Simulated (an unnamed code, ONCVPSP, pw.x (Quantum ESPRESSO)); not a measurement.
# What a changed setting does to a pw.x run (bcc Al)

Potential: optimised norm-conserving Vanderbilt (ONCV), ONCVPSP 4.0.1.1 (patched build), PBE; core [Ne], reference 3s2 3p1; waves: 3s: rc 2.10 bohr, ncon 3, nbas 8, qcut 3.4 1/bohr, 3 projectors, debl 1.9 Ha; 3p: rc 2.05 bohr, ncon 4, nbas 8, qcut 3.6 1/bohr, 2 projectors, debl 1.6 Ha; d scattering state at 0.38 Ha: rc 2.00 bohr, ncon 3, nbas 7, qcut 4.7 1/bohr, 3 projectors, debl 1.6 Ha; local part: polynomial inside 1.35 bohr (lpopt 5, dvloc0 0 Ha); core correction: none.

The reference run (k-mesh 14³, cutoffs 35/140 Ry, Fermi–Dirac 0.01 Ry, mixing_beta 0.4, conv_thr 1e-9, no spin) gives 0.83 GPa at 16.945 Å³/atom, where all-electron LAPW gives 0.07 GPa. This run, with its own iteration cap, changes k-mesh points per axis to 1, a wrong or extreme entry chosen on purpose.

```
&control
  calculation='scf', prefix='x', pseudo_dir='./', outdir='./tmp', tstress=.true., disk_io='none'
/
&system
  ibrav=0, nat=1, ntyp=1, ecutwfc=35, ecutrho=140, nbnd=8,
  occupations='smearing', smearing='fd', degauss=0.01
/
&electrons
  conv_thr=1e-09, mixing_beta=0.4, electron_maxstep=70
/
ATOMIC_SPECIES
Al 1.0 Al.UPF
CELL_PARAMETERS angstrom
  -1.61805716 1.61805716 1.61805716
  1.61805716 -1.61805716 1.61805716
  1.61805716 1.61805716 -1.61805716
ATOMIC_POSITIONS crystal
Al 0.0000 0.0000 0.0000
K_POINTS automatic
1 1 1 0 0 0
```

```bash
pw.x < Al.scf.in > Al.scf.out
```

How does the run end?

It converges in 8 iterations; the free energy moves by +3.76 eV/atom and the pressure by +3.58 GPa. The result is not a property of the crystal.

```
Message from routine setup:
     using ibrav=0 with symmetry is DISCOURAGED, use correct ibrav instead
     lattice parameter (alat)  =       5.2961  a.u.
     unit-cell volume          =     114.3505 (a.u.)^3
     number of electrons       =         3.00
     number of Kohn-Sham states=            8
     kinetic-energy cutoff     =      35.0000  Ry
     charge density cutoff     =     140.0000  Ry
     scf convergence threshold =      1.0E-09
     Exchange-correlation= PBE
     number of k points=     1  Fermi-Dirac smearing, width (Ry)=  0.0100
     iteration #  1     ecut=    35.00 Ry     beta= 0.40
     total energy              =      -3.86234328 Ry
     estimated scf accuracy    <       0.01156946 Ry
     iteration #  2     ecut=    35.00 Ry     beta= 0.40
     total energy              =      -3.86606802 Ry
     estimated scf accuracy    <       0.00432967 Ry
     iteration #  3     ecut=    35.00 Ry     beta= 0.40
     total energy              =      -3.86624743 Ry
     estimated scf accuracy    <       0.00000051 Ry
     iteration #  4     ecut=    35.00 Ry     beta= 0.40
     total energy              =      -3.86626296 Ry
     estimated scf accuracy    <       0.00000053 Ry
     iteration #  5     ecut=    35.00 Ry     beta= 0.40
     total energy              =      -3.86626303 Ry
     estimated scf accuracy    <       0.00000047 Ry
     iteration #  6     ecut=    35.00 Ry     beta= 0.40
     total energy              =      -3.86626305 Ry
     estimated scf accuracy    <       0.00000003 Ry
     iteration #  7     ecut=    35.00 Ry     beta= 0.40
     total energy              =      -3.86626306 Ry
     estimated scf accuracy    <       0.00000002 Ry
     iteration #  8     ecut=    35.00 Ry     beta= 0.40
     the Fermi energy is    20.4586 ev
!    total energy              =      -3.86626306 Ry
     estimated scf accuracy    <          1.2E-11 Ry
     smearing contrib. (-TS)   =      -0.02703621 Ry
     The total energy is F=E-TS. E is the sum of the following terms:
     one-electron contribution =       3.11099916 Ry
     hartree contribution      =       0.02412982 Ry
     xc contribution           =      -1.61848979 Ry
     ewald contribution        =      -5.35586606 Ry
     convergence has been achieved in   8 iterations
          total   stress  (Ry/bohr**3)                   (kbar)     P=       44.05
     Message from routine punch:
     Nothing written, as per user request (disk_io='none')
```

The run took about 0.3 s on one core of a shared host (Neoverse-N1, 64 threads, 124 GiB, load 60).

The version of Quantum ESPRESSO was 7.5.
